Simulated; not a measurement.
A run on Al₃BSb₄ as one 8-atom ordering (I-42m) on the zincblende lattice left the output below. Cell and atoms come from a relaxation with r2SCAN.

The cell:
```cif
data_structure
_symmetry_space_group_name_H-M 'P 1'
_symmetry_Int_Tables_number 1
_cell_length_a 7.2673
_cell_length_b 7.2673
_cell_length_c 7.2673
_cell_angle_alpha 131.550
_cell_angle_beta 131.550
_cell_angle_gamma 70.940
_cell_volume 210.50
loop_
_atom_site_label
_atom_site_type_symbol
_atom_site_fract_x
_atom_site_fract_y
_atom_site_fract_z
_atom_site_occupancy
B1 B 0.00000 0.00000 0.00000 1
Sb1 Sb 0.33828 0.33828 0.44544 1
Al1 Al 0.75000 0.25000 0.50000 1
Sb2 Sb 0.10715 0.66172 0.00000 1
Al2 Al 0.50000 0.50000 0.00000 1
Sb3 Sb 0.89285 0.89285 0.55456 1
Al3 Al 0.25000 0.75000 0.50000 1
Sb4 Sb 0.66172 0.10715 0.00000 1
```

Main lines of the log:
```
scf.n_extra_bands = 6 over 36 filled bands (N_el = 72.0): the run solves 42 bands
Pseudopotential: B, paw, valence charge 3, recommended cutoff 420 eV (normal)
Pseudopotential: Sb, paw, valence charge 15, recommended cutoff 420 eV (normal)
Pseudopotential: Al, paw, valence charge 3, recommended cutoff 420 eV (normal)
Functional definition: PBE
Crystal: 8 atoms, lattice volume = 210.504 Å³
Basis set: ecut = 420 eV, 4111 PW (Γ)
Bands: 42, of which v1, the nominal top of the filled ones, is band 36 counted from 1 (35 counted from 0)
Symmetry: 8 space group operations
Space group: I-42m (ITA 121)
k-points: 30 of 216 (time reversal used)
preconditioner: auto → Resta (q_TF=auto, 2.282 Å⁻¹)  ε∞=5.1  [insulator: Δε(μ)=0.725 eV  σ=0.020 eV  ℏωp=14.5 eV]
SCF 1 converged in 7 iterations: F = -27706.076406 eV  dr2 = 7.40e-8
Free energy (F): -27706.076406 eV
Fermi energy:    7.435479 eV
--- Per-component energies (eV) ---
  E_band       = -785.033150
  E_kinetic    = 940.880835
  E_local      = -7627.619065
  E_nonlocal   = 1499.116136
  E_hartree    = 3457.446267
  E_xc         = -701.309341
  E_vxc        = -505.397223
  E_paw        = -19790.727696
  E_vpaw       = -2006.922161
  E_ewald      = -5483.863527
--- Forces (eV/Å), atoms counted from 1 ---
  atom   1  B       0.00000      0.00000      0.00000
  atom   2  Sb    -0.05039    -0.05039    -0.05210
  atom   3  Al      0.00000      0.00000      0.00000
  atom   4  Sb      0.05039    -0.05039      0.05210
  atom   5  Al      0.00000      0.00000      0.00000
  atom   6  Sb      0.05039      0.05039    -0.05210
  atom   7  Al      0.00000      0.00000      0.00000
  atom   8  Sb    -0.05039      0.05039      0.05210
--- Stress (GPa, compression-positive) ---
        1.146491       0.000000       0.000000
        0.000000       1.146491       0.000000
        0.000000       0.000000       1.140924
  P = ⅓ Tr σ = 1.1446 GPa (11.446 kbar)
--- Band table (eV; the first three rows and the last of 30) ---
  k-point 0: bands = […, 3.6131, 4.7227, 4.7227, 6.9879, 7.0726, 7.0726, 7.8754, 7.9875, 8.8045, 9.6981, …]
  k-point 1: bands = […, 4.2949, 4.7358, 5.0513, 5.5140, 6.3425, 6.9605, 8.1564, 9.2517, 9.3961, 9.7429, …]
  k-point 2: bands = […, 4.9105, 5.0251, 5.1455, 5.5460, 5.7803, 6.5829, 8.5663, 9.0315, 9.5605, 9.7586, …]
  k-point 29: bands = […, 4.5083, 4.7673, 5.3069, 5.3069, 5.7614, 5.7614, 8.2301, 8.2301, 8.2326, 8.2518, …]
```

Task: Write the input file that gave this output, leaving the band path aside.

Result:
```yaml
crystal:
  # lattice and atoms as above
kpoints:
  mp_grid: { grid: [6, 6, 6] }
hamiltonian:
  xc: pbe
scf:
  occupations: { method: fermi_dirac, width: 0.02 }
  n_extra_bands: 6
output:
  forces: true
  stress: true
  eigenvalues: true
```
A single point prints forces and stress when the output block asks for them. Keys that only write grids to files are left aside. Keys that aren't typed take their defaults; thresholds and the kind of smearing can't be read off these lines.

Run as `dft run input.yaml --threads 4 --pin off --max-ram 6451MiB --backend cpu --events-out ev --progress --plain --runs-dir out`. It took 16 s on 4 threads of Arm Neoverse V2, on a shared host, load about 0.4 per core; peak host memory 0.85 GiB.

These are computed values for a spin-unpolarised cell that may be hypothetical; none is a measurement.

No spin-orbit coupling is included; it can move band edges with weight on the heavy atoms by tenths of an eV.
